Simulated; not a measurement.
## Lattice dynamics at Γ of MgCdF4 (fluorite sites, R-3m)

Perturbation theory with PBEsol in a plane-wave code on the PBEsol cell, ground state and force constants on a 6×6×6 mesh. (Calculated; spin-unpolarised; the phase may be known or hypothetical.)

The symmetry is R-3m (No. 166, trigonal); conventional cell a = 3.696 Å, c = 17.608 Å, 11.57 Å³ an atom. Around Cd lie 8 F at 2.30–2.31 Å; around F lie 3 Mg at 2.22 Å and 1 Cd at 2.31 Å; around F lie 1 Mg at 2.07 Å and 3 Cd at 2.30 Å; around Mg lie 8 F at 2.07–2.22 Å.

```cif
data_structure
_symmetry_space_group_name_H-M 'R-3m:H'
_symmetry_Int_Tables_number 166
_cell_length_a 3.6958
_cell_length_b 3.6958
_cell_length_c 17.6077
_cell_angle_alpha 90.000
_cell_angle_beta 90.000
_cell_angle_gamma 120.000
_cell_volume 208.29
loop_
_atom_site_label
_atom_site_type_symbol
_atom_site_symmetry_multiplicity
_atom_site_Wyckoff_symbol
_atom_site_fract_x
_atom_site_fract_y
_atom_site_fract_z
_atom_site_occupancy
Cd1 Cd 3 a 0.00000 0.00000 0.00000 1
F1 F 6 c 0.33333 0.66667 0.79779 1
F2 F 6 c 0.66667 0.33333 0.71564 1
Mg1 Mg 3 b 0.66667 0.33333 0.83333 1
```

Optical modes without the longitudinal term:

| ω (cm⁻¹) | degeneracy | IR intensity, summed over the level ((D/Å)²/amu) |
| --- | --- | --- |
| 114 | 2 | 4.68 |
| 162 | 2 | 15.10 |
| 222 | 1 | 4.73 |
| 270 | 2 | 0.00 |
| 303 | 2 | 4.14 |
| 317 | 1 | 2.83 |
| 340 | 1 | 0.00 |
| 342 | 2 | 0.00 |
| 360 | 1 | 0.00 |
| 364 | 1 | 5.12 |

The zone-centre optical frequencies run from 114 to 364 cm⁻¹, none imaginary (the rest of the zone wasn't tested). With the long-range field the highest mode reaches 504 cm⁻¹. Of the real levels 6 are infrared active, the strongest at 162 cm⁻¹.

The clamped-ion dielectric constant comes out as 2.56 along x and y, 2.57 along z. With the ions relaxed, ε⁰ is 17.5 along x and y, 7.6 along z. Born charges, averaged over directions: Cd +2.40, F -1.16 to -1.13, Mg +2.19 e.

For comparison, on the r2SCAN cell the mean ε∞ is 2.37 with r2SCAN (ground state on 6×6×6; least gap 4.64 eV in its run on 8×8×8 and the special points).

The runs are scalar-relativistic, without spin-orbit coupling.

Run times: 7 timed runs behind this took 4.1 s to 2 min of wall time each (median 26 s), on 4 threads of Arm Neoverse V1. For example: PBE band structure (6 atoms), 4.1 s; r2SCAN single point (6 atoms), 6.7 s; PBEsol relaxation (6 atoms), 16 s; PBE relaxation (6 atoms), 26 s; r2SCAN relaxation (6 atoms), 32 s; PBEsol phonon run, 2 min. Launch command: `dft run input.yaml --threads 4 --pin off --max-ram 6451MiB --backend cpu --events-out ev --progress --plain --runs-dir out`. The times give a sense of scale, and aren't a controlled comparison. The hosts were shared, and the program was a development build.
